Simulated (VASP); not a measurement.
# SiS2 (P-3m1) in VASP: single point with HSE06

Aim: the single point of SiS2 with HSE06.

Everything below comes from runs of VASP 6.6.1. Logs are shortened: lines on timing, memory, paths and dates and some standing lists are left out, and cuts for length are marked.

## 1. The structure

It takes space group P-3m1 (No. 164, trigonal). The conventional cell has a = 3.281 Å, b = 3.281 Å, c = 5.893 Å, α = 90.00°, β = 90.00°, γ = 120.00°. Around Si (site symmetry -3m) lie 6 S at 2.31 Å. S (site symmetry 3m) has 3 Si at 2.31 Å as nearest neighbours.

The cell was built by a generator and needn't be a form met in nature.

## 2. Single point, HSE06

Contents of POSCAR:

```
SiS2
1.0
    3.2811377179      0.0000000000      0.0000000000
   -1.6405688589      2.8415486170      0.0000000000
    0.0000000000      0.0000000000      5.8925371355
Si S
1 2
Direct
    0.0000000000      0.0000000000      0.0000000000
    0.3333333333      0.6666666667      0.2228893843
    0.6666666667      0.3333333333      0.7771106157
```

Contents of INCAR.step1:

```
  PREC = Accurate
  ENCUT = 520
  EDIFF = 1E-5
  ISMEAR = 0
  SIGMA = 0.01
  LREAL = F
  LASPH = T
  NELM = 100
  ALGO = Normal
  ISIF = 2
  LWAVE = T
  GGA = PE
  NBANDS = 15
```

Contents of INCAR.step2:

```
  PREC = Accurate
  ENCUT = 520
  EDIFF = 1E-6
  ISMEAR = 0
  SIGMA = 0.01
  LREAL = F
  LASPH = T
  NELM = 100
  ALGO = Normal
  ISIF = 2
  LWAVE = F
  LCHARG = T
  GGA = PE
  LHFCALC = T
  HFSCREEN = 0.2079
  PRECFOCK = Normal
  LELF = T
  LVHAR = T
  ISTART = 1
  NBANDS = 15
```

Contents of KPOINTS:

```
regular mesh
0
Gamma
  6 6 2
```

Potentials or basis: VASP PAW PBE potentials, release 64 (Si, S).

Launch:

```bash
$ cat potpaw_PBE.64/Si/POTCAR potpaw_PBE.64/S/POTCAR > POTCAR
$ cp INCAR.step1 INCAR
$ mpirun -np 1 vasp_std > vasp.out
$ cp INCAR.step2 INCAR
$ mpirun -np 1 vasp_std > vasp.out
```

OUTCAR:

```text
PREC = Accurate
   ENCUT = 520
   EDIFF = 1E-6
   ISMEAR = 0
   LREAL = F
   LASPH = T
   NELM = 100
   ISIF = 2
   GGA = PE
   LHFCALC = T
   HFSCREEN = 0.2079
   PRECFOCK = Normal
   ISTART = 1

 ion  position               nearest neighbor table
   1  0.000  0.000  0.000-   2 2.31   3 2.31   2 2.31   3 2.31   3 2.31   2 2.31
   2  0.333  0.667  0.223-   1 2.31   1 2.31   1 2.31
   3  0.667  0.333  0.777-   1 2.31   1 2.31   1 2.31

  LATTYP: Found a hexagonal cell.
 ALAT       =     3.2811377179
 C/A-ratio  =     1.7958822951

  Lattice vectors:

 A1 = (   3.2811377179,   0.0000000000,   0.0000000000)
 A2 = (  -1.6405688589,   2.8415486170,   0.0000000000)
 A3 = (   0.0000000000,   0.0000000000,   5.8925371355)

Analysis of symmetry for initial positions (statically):
=====================================================================
 Subroutine PRICEL returns:
 Original cell was already a primitive cell.

 Routine SETGRP: Setting up the symmetry group for a
 hexagonal supercell.

 Subroutine GETGRP returns: Found 12 space group operations
 (whereof 12 operations were pure point group operations)
 out of a pool of 24 trial point group operations.

The static configuration has the point symmetry D_3d.

Analysis of symmetry for dynamics (positions and initial velocities):
=====================================================================
 Subroutine PRICEL returns:
 Original cell was already a primitive cell.

 Routine SETGRP: Setting up the symmetry group for a
 hexagonal supercell.

 Subroutine GETGRP returns: Found 12 space group operations
 (whereof 12 operations were pure point group operations)
 out of a pool of 24 trial point group operations.

The dynamic configuration has the point symmetry D_3d.

 Subroutine INISYM returns: Found 12 space group operations
 (whereof 12 operations are pure point group operations),
 and found     1 'primitive' translations

----------------------------------------------------------------------------------------

                                     Primitive cell

  volume of cell :      54.9391

  direct lattice vectors                    reciprocal lattice vectors
     3.281137718  0.000000000  0.000000000     0.304772334  0.175960389  0.000000000
    -1.640568859  2.841548617  0.000000000     0.000000000  0.351920778  0.000000000
[... 93 lines left out ...]
   IALGO  =     38    algorithm
   IMIX   =      1    mixing-type and parameters
     AMIX     =   0.40;   BMIX     =  1.00
     AMIX_MAG =   1.60;   BMIX_MAG =  1.00
  volume/ion in A,a.u.               =      18.31       123.58
  Fermi-wavevector in a.u.,A,eV,Ry     =   1.085144  2.050626 16.021382  1.177538
  Thomas-Fermi vector in A             =   2.221251
   LORBIT       =      0    0 simple, 1 ext, 2 COOP (PROOUT), +10 PAW based schemes
   GGA     = PE    functional components
   LHFCALC =     T    Hartree Fock is set to
   PRECFOCK=normal    Normal, Fast or Accurate (Low or Medium for compatibility)
   ENCUT4O =  -1.0   cutoff for four orbital integrals eV
   NKREDX  =     1    reduce k-point grid by
   NKREDY  =     1    reduce k-point grid by
   NKREDZ  =     1    reduce k-point grid by
   AEXX    =    0.2500 exact exchange contribution
   HFSCREEN=    0.2079 screening length (either q_TF or 0.3 A-1)
   HFSCREENC=   0.2079 screening length for correlation (either q_TF or 0.3 A-1)
   ENCUTFOCK=  -1.0 apply spherical cutoff to Coloumb kernel
   IVDW    =     0    specifies the selected vdW correction
   LEPSILON=     F    determine dielectric tensor
   LRPA    =     F    only Hartree local field effects (RPA)
 non-spin polarized calculation
 Gauss-broadening in eV      SIGMA  =   0.01
  energy-cutoff  :      520.00
  volume of cell :       54.94
 maximum number of plane-waves:      1506
  NGX = 20; NGY = 20; NGZ = 36

 number of electron      15.9999996 magnetization

 Free energy of the ion-electron system (eV)
  ---------------------------------------------------
  ext. energy  EPLUGINS =         0.00000000
  ---------------------------------------------------
  free energy    TOTEN  =       -18.50746269 eV

  energy without entropy =      -18.50746269  energy(sigma->0) =      -18.50746269

 E-fermi :   4.4477     XC(G=0):  -8.0819

 val. band max:        4.3829538468   @ k =   0.1667   0.0000   0.0000
 cond. band min:       6.6187315466   @ k =   0.5000   0.0000   0.0000
 fundamental gap:      2.2357776997
 Fermi energy:         4.4477270125

 k-point     1 :       0.0000    0.0000    0.0000
  band No.  band energies     occupation
      1     -12.5837      2.00000
      2      -9.5334      2.00000
      3      -2.2710      2.00000
      4       3.8536      2.00000
      5       3.8536      2.00000
      6       3.9211      2.00000
      7       3.9211      2.00000
      8       4.1157      2.00000
      9       9.3135      0.00000
     10       9.9887      0.00000
     11      10.8273      0.00000
     12      10.8273      0.00000
     13      12.7585      0.00000
     14      14.0390      0.00000
[... 221 lines left out ...]
      2      -8.7084      2.00000
      3      -4.5438      2.00000
      4      -1.1599      2.00000
      5      -1.1599      2.00000
      6      -0.5724      2.00000
      7       3.5114      2.00000
      8       3.5114      2.00000
      9       9.0993      0.00000
     10      11.3644      0.00000
     11      11.3644      0.00000
     12      12.8170      0.00000
     13      15.1669      0.00000
     14      15.3656      0.00000
     15      15.3656      0.00000

------------------------ aborting loop because EDIFF is reached ----------------------------------------

  FORCE on cell =-STRESS in cart. coord.  units (eV):
  Direction    XX          YY          ZZ          XY          YZ          ZX
  --------------------------------------------------------------------------------------
  -------------------------------------------------------------------------------------
  Total       -0.3898731     -0.3898731     -0.3099245     -0.0000000      0.0000000      0.0000000
  in kB      -11.3697768    -11.3697768     -9.0382548     -0.0000000      0.0000000      0.0000000
  external PRESSURE =     -10.5926028 kB  Pullay stress =       0.0000000 kB

 VOLUME and BASIS-vectors are now :
 -----------------------------------------------------------------------------
  energy-cutoff  :      520.00
  volume of cell :       54.94
      direct lattice vectors                 reciprocal lattice vectors
     3.281137718  0.000000000  0.000000000     0.304772334  0.175960389  0.000000000
    -1.640568859  2.841548617  0.000000000     0.000000000  0.351920778  0.000000000
     0.000000000  0.000000000  5.892537135     0.000000000  0.000000000  0.169706185

 POSITION                                       TOTAL-FORCE (eV/Angst)
 -----------------------------------------------------------------------------------
      0.00000      0.00000      0.00000         0.000000      0.000000      0.000000
     -0.00000      1.89437      1.31338        -0.000000     -0.000000     -0.334645
      1.64057      0.94718      4.57915        -0.000000      0.000000      0.334645
 -----------------------------------------------------------------------------------
    total drift:                               -0.000000      0.000000      0.000009

  FREE ENERGIE OF THE ION-ELECTRON SYSTEM (eV)
  ---------------------------------------------------
  free  energy   TOTEN  =       -18.5074626911 eV

  energy  without entropy=      -18.5074626911  energy(sigma->0) =      -18.50746269
```

OUTCAR.step1:

```text
PREC = Accurate
   ENCUT = 520
   EDIFF = 1E-5
   ISMEAR = 0
   LREAL = F
[... 466 lines left out ...]
      0.00000      0.00000      0.00000         0.000000     -0.000000      0.000000
     -0.00000      1.89437      1.31338        -0.000000     -0.000000      0.109305
      1.64057      0.94718      4.57915         0.000000      0.000000     -0.109305
 -----------------------------------------------------------------------------------
    total drift:                               -0.000000      0.000000     -0.000000

  FREE ENERGIE OF THE ION-ELECTRON SYSTEM (eV)
  ---------------------------------------------------
  free  energy   TOTEN  =       -15.2751922224 eV

  energy  without entropy=      -15.2751922224  energy(sigma->0) =      -15.27519222
```

OSZICAR.step1:

```text
N       E                     dE             d eps       ncg     rms          rms(c)
DAV:   1     0.584512916647E+02    0.58451E+02   -0.67084E+03   420   0.900E+02
DAV:   2    -0.116814991618E+02   -0.70133E+02   -0.62586E+02   570   0.158E+02
DAV:   3    -0.155004104750E+02   -0.38189E+01   -0.37918E+01   546   0.392E+01
DAV:   4    -0.155512866905E+02   -0.50876E-01   -0.50863E-01   539   0.530E+00
DAV:   5    -0.155523823061E+02   -0.10956E-02   -0.10955E-02   560   0.781E-01    0.119E+01
DAV:   6    -0.153103595467E+02    0.24202E+00   -0.29961E-01   504   0.300E+00    0.715E+00
DAV:   7    -0.152794250919E+02    0.30934E-01   -0.24526E-01   511   0.279E+00    0.153E+00
DAV:   8    -0.152752076770E+02    0.42174E-02   -0.25700E-02   532   0.102E+00    0.423E-01
DAV:   9    -0.152751678118E+02    0.39865E-04   -0.19669E-03   532   0.284E-01    0.151E-01
DAV:  10    -0.152751765695E+02   -0.87577E-05   -0.20573E-04   546   0.917E-02    0.645E-02
DAV:  11    -0.152751924279E+02   -0.15858E-04   -0.22065E-05   524   0.334E-02    0.408E-02
DAV:  12    -0.152751922224E+02    0.20556E-06   -0.13347E-06   350   0.809E-03
   1 F= -.15275192E+02 E0= -.15275192E+02  d E =-.159207E-24
```

Wall time 11 min (1 thread of Intel Xeon Platinum 8488C (Sapphire Rapids), shared host); peak memory 0.27 GiB.

Results:

```yaml
Free_energy: -18.5075 eV
Pressure: -1.1 GPa
Largest_force: 0.335 eV/Å
Band_gap_on_the_k_mesh: 2.24 eV, indirect (least direct gap 2.85 eV)
```

Forces in eV/Å, atoms in the order of the input:
```
Si   0.000  0.000  0.000
S    0.000  0.000 -0.335
S    0.000  0.000  0.335
```

Stress tensor (GPa, compression positive):
```
-1.14  0.00  0.00
 0.00 -1.14  0.00
 0.00  0.00 -0.90
```

Caveat: the k mesh is coarse (spacing up to 0.53 Å⁻¹), so the values aren't converged, least of all with exact exchange; the PAW data sets were made with another functional, which shifts forces and pressure a little; this functional lacks dispersion, which binds the layers, so the pressure and a relaxed spacing across them are unreliable. A k mesh can miss the band edges.
